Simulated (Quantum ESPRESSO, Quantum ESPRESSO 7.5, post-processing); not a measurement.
# AlN(11-20): a series in the number of layers

Wanted: a table for AlN(11-20) against the number of layers, and what can be fitted to it.

Method: plane-wave DFT, PBE, GBRV ultrasoft pseudopotentials, in Quantum ESPRESSO 7.5.

This is a report of a sequence of runs, with most program output left out.

## (1) The structure

It takes space group P6_3mc (No. 186, hexagonal). The conventional cell has a = 3.130 Å, b = 3.130 Å, c = 5.020 Å, α = 90.00°, β = 90.00°, γ = 120.00°. Al has 4 N at 1.90 to 1.92 Å nearest. N has 4 Al at 1.90 to 1.92 Å nearest. Farther neighbours and most contacts between anions are not listed.

Set-up: Free-standing symmetric slabs with 16 Å of vacuum in the starting cell; all atoms relax without a field to tight forces. A sawtooth field of 0.1 V/Å with dipole correction is then applied with the ions held (f1) and with the ions free (r1). Fixed occupations. The slabs take the lattice constants of the bulk relaxed by the same program.

## (2) Variable-cell relaxation of the reference

The bulk crystal is relaxed in cell and atoms; the members are built on its lattice constants.

File ref.vc.in:

```
&control
  prefix = 'ref.vc'
  outdir = './out'
  pseudo_dir = './pseudo'
  nstep = 40
  forc_conv_thr = 0.0003
  calculation = 'vc-relax'
/
&system
  ibrav = 0
  nat = 8
  ntyp = 2
  ecutwfc = 50
  ecutrho = 250
  occupations = 'smearing'
  smearing = 'fd'
  degauss = 0.002
/
&electrons
  conv_thr = 1e-09
  mixing_beta = 0.4
  electron_maxstep = 120
/
&ions
/
&cell
  press_conv_thr = 0.3
/
ATOMIC_SPECIES
  Al  26.9815  al_pbe_v1.uspp.F.UPF
  N   14.0070  n_pbe_v1.2.uspp.F.UPF
CELL_PARAMETERS angstrom
  5.42131902769059 0.00000000000000 0.00000000000000
  0.00000000000000 5.02000000000000 0.00000000000000
  0.00000000000000 0.00000000000000 3.13000000000000
ATOMIC_POSITIONS crystal
  Al  0.333333333300 0.000000000000 0.000000000000
  Al  0.666666666700 0.500000000000 0.000000000000
  N   0.333333333300 0.382000000000 0.000000000000
  N   0.666666666700 0.882000000000 0.000000000000
  Al  0.833333333300 0.000000000000 0.500000000000
  Al  0.166666666700 0.500000000000 0.500000000000
  N   0.833333333300 0.382000000000 0.500000000000
  N   0.166666666700 0.882000000000 0.500000000000
K_POINTS automatic
  4 5 7 0 0 0
```

Launch:

```sh
OMP_NUM_THREADS=1 mpirun -n 4 pw.x -nk 4 -in ref.vc.in > ref.vc.out
```

Elapsed: 84 s, on 4 MPI ranks of Arm Neoverse V1, shared host; peak memory 0.34 GiB; 5.6 min of CPU time.

Little changed from the start: no atom moved by 0.005 Å and no cell edge by 0.1 %.

 The last row is no step: it is a fresh SCF in the final cell with a new plane-wave basis, -0 meV from the row before.

This step gave:

```
free energy  : -1472.1860 eV
Fermi energy : 9.397 eV
```

## (3) SCF with pw.x of the reference

A bulk run at that cell gives the reference energy and levels.

File ref.bulk.in:

```
&control
  prefix = 'ref.bulk'
  outdir = './out'
  pseudo_dir = './pseudo'
  calculation = 'scf'
  tprnfor = .true.
/
&system
  ibrav = 0
  nat = 8
  ntyp = 2
  ecutwfc = 40
  ecutrho = 200
  occupations = 'smearing'
  smearing = 'fd'
  degauss = 0.002
  nbnd = 20
/
&electrons
  conv_thr = 1e-09
  mixing_beta = 0.4
  electron_maxstep = 120
/
ATOMIC_SPECIES
  Al  26.9815  al_pbe_v1.uspp.F.UPF
  N   14.0070  n_pbe_v1.2.uspp.F.UPF
CELL_PARAMETERS angstrom
  5.42440360500000 0.00000000100000 0.00000000000000
  0.00000000100000 5.02318495200000 0.00000000000000
  0.00000000000000 0.00000000000000 3.13182951300000
ATOMIC_POSITIONS crystal
  Al  0.333333767000 0.000311938800 0.000000000000
  Al  0.666666233100 0.500311938100 0.000000000000
  N   0.333330698200 0.381688061400 0.000000000000
  N   0.666669301800 0.881688061700 0.000000000000
  Al  0.833333766800 0.000311938500 0.500000000000
  Al  0.166666233300 0.500311938300 0.500000000000
  N   0.833330698400 0.381688061500 0.500000000000
  N   0.166669301500 0.881688061700 0.500000000000
K_POINTS automatic
  4 5 7 0 0 0
```

Launch:

```sh
OMP_NUM_THREADS=1 mpirun -n 4 pw.x -nk 4 -in ref.bulk.in > ref.bulk.out
```

Elapsed: 11 s, on 4 MPI ranks; peak memory 0.28 GiB; 45 s of CPU time.

This step gave:

```
free energy                          : -1472.1770 eV
valence top, on the run's zero       : 6.908 eV
conduction bottom, on the run's zero : 10.92 eV
gap by band count                    : 4.009 eV
```

## (4) Relaxation with pw.x, 3 layers

What the set-up leaves free in this member is relaxed.

System of this step: AlN(11-20), 3 layers. The cell holds 12 atoms: 6 Al and 6 N. Cell: a = 5.424 Å, b = 5.023 Å, c = 19.141 Å, α = 90.0°, β = 90.0°, γ = 90.0°. It derives from AlN. Vacuum lies along c.

File m0.relax.in:

```
&control
  prefix = 'm0.relax'
  outdir = './out'
  pseudo_dir = './pseudo'
  nstep = 90
  forc_conv_thr = 6e-05
  calculation = 'relax'
  etot_conv_thr = 1e-07
/
&system
  ibrav = 0
  nat = 12
  ntyp = 2
  ecutwfc = 40
  ecutrho = 200
  occupations = 'fixed'
/
&electrons
  conv_thr = 1e-10
  mixing_beta = 0.4
  electron_maxstep = 120
/
&ions
/
ATOMIC_SPECIES
  Al  26.9815  al_pbe_v1.uspp.F.UPF
  N   14.0070  n_pbe_v1.2.uspp.F.UPF
CELL_PARAMETERS angstrom
  5.42440360500000 0.00000000000000 0.00000000000000
  0.00000000000000 5.02318495200000 0.00000000000000
  0.00000000000000 0.00000000000000 19.14118165613099
ATOMIC_POSITIONS crystal
  Al  0.333333333300 0.000000000000 0.418191322530
  Al  0.666666666700 0.500000000000 0.418191322530
  N   0.333333333300 0.382000000000 0.418191322530
  N   0.666666666700 0.882000000000 0.418191322530
  Al  0.833333333300 0.000000000000 0.500000000000
  Al  0.166666666700 0.500000000000 0.500000000000
  N   0.833333333300 0.382000000000 0.500000000000
  N   0.166666666700 0.882000000000 0.500000000000
  Al  0.333333333300 0.000000000000 0.581808677470
  Al  0.666666666700 0.500000000000 0.581808677470
  N   0.333333333300 0.382000000000 0.581808677470
  N   0.666666666700 0.882000000000 0.581808677470
K_POINTS automatic
  4 4 1 0 0 0
```

Launch:

```sh
OMP_NUM_THREADS=1 mpirun -n 4 pw.x -nk 1 -in m0.relax.in > m0.relax.out
```

Wall time 6.6 min (4 MPI ranks); peak memory 0.52 GiB.

Relaxation path:

```
step  energy less that of the first step (eV)  largest force (eV/Å)
   1                                   0.0000                2.5957
   2                                  -0.6227                1.9966
   3                                  -1.0680                1.3026
   4                                  -1.3343                0.4727
   5                                  -1.3716                0.3994
   6                                  -1.4076                0.2660
   7                                  -1.4236                0.1829
   8                                  -1.4292                0.1468
   9                                  -1.4328                0.0732
  10                                  -1.4335                0.0565
  11                                  -1.4341                0.0463
  12                                  -1.4344                0.0367
  13                                  -1.4346                0.0200
  14                                  -1.4346                0.0135
  15                                  -1.4346                0.0063
  16                                  -1.4347                0.0038
  17                                  -1.4347                0.0027
  18                                  -1.4347                0.0013
```

The atoms that moved most (Å):

```
atom      dx      dy      dz  length
 Al1   0.168   0.084   0.163   0.248
 Al2  -0.168   0.084   0.163   0.248
 Al9   0.168   0.084  -0.163   0.248
Al10  -0.168   0.084  -0.163   0.248
 N11  -0.016  -0.048  -0.002   0.051
  N3  -0.016  -0.048   0.002   0.051
 N12   0.016  -0.048  -0.002   0.051
  N4   0.016  -0.048   0.002   0.051
```

The relaxation lowers the energy by 120 meV an atom.

Numbers from this step:

```
free energy                    : -2200.4856 eV
valence top, on the run's zero : -2.218 eV
```

## (5) Self-consistent run, 3 layers

A run with the dipole correction and no field is the reference.

File m0.f0.in:

```
&control
  prefix = 'm0.f0'
  outdir = './out'
  pseudo_dir = './pseudo'
  calculation = 'scf'
  tprnfor = .true.
  tefield = .true.
  dipfield = .true.
/
&system
  ibrav = 0
  nat = 12
  ntyp = 2
  ecutwfc = 40
  ecutrho = 200
  occupations = 'fixed'
  edir = 3
  emaxpos = 0.97
  eopreg = 0.04
  eamp = 0.0
  nbnd = 28
/
&electrons
  conv_thr = 1e-09
  mixing_beta = 0.4
  electron_maxstep = 120
  mixing_mode = 'plain'
/
ATOMIC_SPECIES
  Al  26.9815  al_pbe_v1.uspp.F.UPF
  N   14.0070  n_pbe_v1.2.uspp.F.UPF
CELL_PARAMETERS angstrom
  5.42440360500000 0.00000000000000 0.00000000000000
  0.00000000000000 5.02318495200000 0.00000000000000
  0.00000000000000 0.00000000000000 19.14118165613099
ATOMIC_POSITIONS crystal
  Al  0.364229957500 0.016628446200 0.426720414200
  Al  0.635770042500 0.516628446200 0.426720414200
  N   0.330451927100 0.372350642300 0.418293556700
  N   0.669548072900 0.872350642300 0.418293556700
  Al  0.835701436200 -0.007327106700 0.500000000000
  Al  0.164298563800 0.492672893300 0.500000000000
  N   0.832359754600 0.375368929700 0.500000000000
  N   0.167640245400 0.875368929700 0.500000000000
  Al  0.364229957500 0.016628446200 0.573279585800
  Al  0.635770042500 0.516628446200 0.573279585800
  N   0.330451927100 0.372350642300 0.581706443300
  N   0.669548072900 0.872350642300 0.581706443300
K_POINTS automatic
  4 4 1 0 0 0
```

Launch:

```sh
OMP_NUM_THREADS=1 mpirun -n 4 pw.x -nk 1 -in m0.f0.in > m0.f0.out
```

Run time: 38 s. Hardware: 4 MPI ranks; peak memory 0.51 GiB; 2.6 min of CPU time.

Read from the output:

```
dipole along the normal              : 0 e·Å
conduction bottom, on the run's zero : -0.1952 eV
gap by band count                    : 2.023 eV
```

## (6) Potential by pp.x, 3 layers

plot_num = 11 writes the bare and Hartree potential, from which vacuum levels or, in a crystal, the mean potential are read.

File m0.f0.pot.in:

```
&inputpp
  prefix = 'm0.f0'
  outdir = './out'
  filplot = 'm0.f0.pot.dat'
  plot_num = 11
/
```

Launch:

```sh
OMP_NUM_THREADS=1 mpirun -n 4 pp.x -in m0.f0.pot.in > m0.f0.pot.out
```

Wall time 1 s (4 MPI ranks); peak memory 0.09 GiB.

This step gave:

* slope of the potential above: 5.05e-5 eV/Å
* upper vacuum line continued to the top atoms, over the valence top: 5.359 eV
* slope of the potential below: -2.35e-5 eV/Å
* lower vacuum line continued to the bottom atoms, over the valence top: 5.359 eV
* vacuum level at the upper face over the valence top of the mesh: 5.359 eV
* vacuum level at the lower face over the valence top of the mesh: 5.359 eV

Electrostatic potential energy of an electron, with the sawtooth; zero at the highest filled level of the SCF mesh. Potential energy, planar mean against z:

```
z (Å)  potential energy, planar mean (eV)
  0.0                                5.36
  0.5                                5.36
  1.0                                5.36
  1.5                                5.36
  2.0                                5.36
  2.5                                5.36
  3.0                                5.36
  3.5                                5.36
  4.0                                5.36
  4.5                                5.36
  5.0                                5.35
  5.5                                5.34
  6.0                                5.27
  6.5                                5.01
  7.0                                3.92
  7.5                              -0.695
  8.0                               -9.88
  8.5                               -5.20
  9.0                               -3.85
  9.5                               -11.1
 10.0                               -5.63
 10.5                               -3.74
 11.0                               -9.87
 11.5                               -3.50
 12.0                                3.21
 12.5                                4.83
 13.0                                5.23
 13.5                                5.33
 14.0                                5.35
 14.5                                5.36
 15.0                                5.36
 15.5                                5.36
 16.0                                5.36
 16.5                                5.36
 17.0                                5.36
 17.5                                5.36
 18.0                                5.36
 18.5                                5.36
 19.0                                5.36
```

## (7) SCF with pw.x, 3 layers: field 0.1 V/Å

The same atoms in a field; the change of the dipole measures the screening.

m0.f1.in is the input of step 5 with these lines changed:

```diff
@@ -1,3 +1,3 @@
 &control
-  prefix = 'm0.f0'
+  prefix = 'm0.f1'
   outdir = './out'
@@ -19,3 +19,3 @@
   eopreg = 0.04
-  eamp = 0.0
+  eamp = 0.00194469
   nbnd = 28
@@ -27,2 +27,3 @@
   mixing_mode = 'plain'
+  startingpot = 'file'
 /
```

Launch:

```sh
cp -r out/m0.f0.save out/m0.f1.save
OMP_NUM_THREADS=1 mpirun -n 4 pw.x -nk 1 -in m0.f1.in > m0.f1.out
```

It took 28 s on 4 MPI ranks; peak memory 0.51 GiB; 1.9 min of CPU time.

Numbers from this step:

- free energy: -2200.4892 eV
- dipole along the normal: 0.07110 e·Å
- valence top, on the run's zero: -2.204 eV
- conduction bottom, on the run's zero: -0.1835 eV
- gap by band count: 2.020 eV

## (8) Electrostatic potential, 3 layers

File m0.f1.pot.in:

```
&inputpp
  prefix = 'm0.f1'
  outdir = './out'
  filplot = 'm0.f1.pot.dat'
  plot_num = 11
/
```

Launch:

```sh
OMP_NUM_THREADS=1 mpirun -n 4 pp.x -in m0.f1.pot.in > m0.f1.pot.out
```

Elapsed: 1 s, on 4 MPI ranks; peak memory 0.12 GiB.

Read from the output:

| Quantity | Value |
| --- | --- |
| slope of the potential above | 0.1000 eV/Å |
| upper vacuum line continued to the top atoms, over the valence top | 5.279 eV |
| slope of the potential below | 0.09997 eV/Å |
| lower vacuum line continued to the bottom atoms, over the valence top | 5.439 eV |

Electrostatic potential energy of an electron, with the sawtooth; zero at the highest filled level of the SCF mesh. Potential energy, planar mean against z:

```
z (Å)  potential energy, planar mean (eV)
  0.0                                5.00
  0.5                                4.69
  1.0                                4.74
  1.5                                4.79
  2.0                                4.84
  2.5                                4.89
  3.0                                4.94
  3.5                                4.99
  4.0                                5.04
  4.5                                5.09
  5.0                                5.13
  5.5                                5.16
  6.0                                5.14
  6.5                                4.92
  7.0                                3.87
  7.5                              -0.728
  8.0                               -9.90
  8.5                               -5.22
  9.0                               -3.86
  9.5                               -11.1
 10.0                               -5.62
 10.5                               -3.72
 11.0                               -9.85
 11.5                               -3.47
 12.0                                3.25
 12.5                                4.91
 13.0                                5.34
 13.5                                5.49
 14.0                                5.56
 14.5                                5.61
 15.0                                5.67
 15.5                                5.72
 16.0                                5.77
 16.5                                5.82
 17.0                                5.87
 17.5                                5.92
 18.0                                5.97
 18.5                                6.02
 19.0                                5.25
```

The slope in the vacuum is 0.100 eV/Å for an applied 0.10 V/Å, as it should be.

## (9) Response between 0 and 0.1 V/A, ions held, 3 layers

The polarisability follows from the two dipoles.

This step gave:

```
change of slope in the vacuum : 0.09999 eV/Å
polarisability a cell         : 10.24 Å³
sheet polarisability 4πα/A    : 4.722 Å
```

Change of the potential energy, second field less first against z:

```
z (Å)  change of the potential energy, second field less first (eV)
    0                                                        -0.360
    1                                                        -0.620
    2                                                        -0.520
    3                                                        -0.420
    4                                                        -0.320
    5                                                        -0.221
    6                                                        -0.125
    7                                                       -0.0516
    8                                                       -0.0228
    9                                                       -0.0118
   10                                                       0.00951
   11                                                        0.0205
   12                                                        0.0454
   13                                                         0.114
   14                                                         0.209
   15                                                         0.308
   16                                                         0.408
   17                                                         0.508
   18                                                         0.608
   19                                                        -0.108
```

## (10) Relaxing the ions, 3 layers: field 0.1 V/Å

Now the ions may follow the field.

m0.r1.in is the input of step 7 with these lines changed:

```diff
@@ -1,9 +1,11 @@
 &control
-  prefix = 'm0.f1'
+  prefix = 'm0.r1'
   outdir = './out'
   pseudo_dir = './pseudo'
-  calculation = 'scf'
-  tprnfor = .true.
+  nstep = 90
+  forc_conv_thr = 6e-05
+  calculation = 'relax'
   tefield = .true.
   dipfield = .true.
+  etot_conv_thr = 1e-07
 /
@@ -20,10 +22,9 @@
   eamp = 0.00194469
-  nbnd = 28
 /
 &electrons
-  conv_thr = 1e-09
+  conv_thr = 1e-10
   mixing_beta = 0.4
   electron_maxstep = 120
-  mixing_mode = 'plain'
-  startingpot = 'file'
+/
+&ions
 /
```

Launch:

```sh
OMP_NUM_THREADS=1 mpirun -n 4 pw.x -nk 1 -in m0.r1.in > m0.r1.out
```

Wall time 3.9 min (4 MPI ranks); peak memory 0.5 GiB; 15 min of CPU time.

Hardly anything moved in the relaxation; the energy changed by under 0.2 meV an atom.

Numbers from this step:

```
free energy                    : -2200.4898 eV
dipole along the normal        : 0.08207 e·Å
valence top, on the run's zero : -2.205 eV
```

## (11) Electrostatic potential, 3 layers

File m0.r1.pot.in:

```
&inputpp
  prefix = 'm0.r1'
  outdir = './out'
  filplot = 'm0.r1.pot.dat'
  plot_num = 11
/
```

Launch:

```sh
OMP_NUM_THREADS=1 mpirun -n 4 pp.x -in m0.r1.pot.in > m0.r1.pot.out
```

It took 1 s on 4 MPI ranks; peak memory 0.13 GiB.

This step gave:

```
upper vacuum line continued to the top atoms, over the valence top    : 5.243 eV
lower vacuum line continued to the bottom atoms, over the valence top : 5.475 eV
```

Electrostatic potential energy of an electron, with the sawtooth; zero at the highest filled level of the SCF mesh. The potential energy, planar mean by z:

z (Å), potential energy, planar mean (eV) and a bar from the least value:
```
      0.0        5.0 ############################
      0.5        4.7 ############################
      1.0        4.8 ############################
      1.5        4.8 ############################
      2.0        4.9 ############################
      2.5        4.9 ############################
      3.0        5.0 ############################
      3.5        5.0 ############################
      4.0        5.1 ############################
      4.5        5.1 ############################
      5.0        5.2 #############################
      5.5        5.2 #############################
      6.0        5.2 #############################
      6.5        5.0 ############################
      7.0        3.9 ##########################
      7.5       -0.7 ##################
      8.0       -9.9 ##
      8.5       -5.2 ##########
      9.0       -3.9 #############
      9.5      -11.1 
     10.0       -5.6 ##########
     10.5       -3.7 #############
     11.0       -9.9 ##
     11.5       -3.5 #############
     12.0        3.2 #########################
     12.5        4.9 ############################
     13.0        5.3 #############################
     13.5        5.4 #############################
     14.0        5.5 #############################
     14.5        5.6 #############################
     15.0        5.6 #############################
     15.5        5.7 #############################
     16.0        5.7 ##############################
     16.5        5.8 ##############################
     17.0        5.8 ##############################
     17.5        5.9 ##############################
     18.0        5.9 ##############################
     18.5        6.0 ##############################
     19.0        5.3 #############################
```

The slope in the vacuum is 0.100 eV/Å for an applied 0.10 V/Å, as it should be.

(Part 1 of 3 ends here.)

[Logs are printed without paths, hosts, clocks, repeated set-up lines and the standing remarks that a program may print on its own settings, such as how far it seeks lower states.]

[Hosts, paths, dates, database ids (printed as entryN), source tags and the programs' standing remarks are cut or masked in the printed files.]

[Maps of the electrostatic potential energy from the unnamed code leave out the sawtooth potential of an applied field or a dipole correction, so their vacuum need not be flat; planar profiles and work functions include it.]
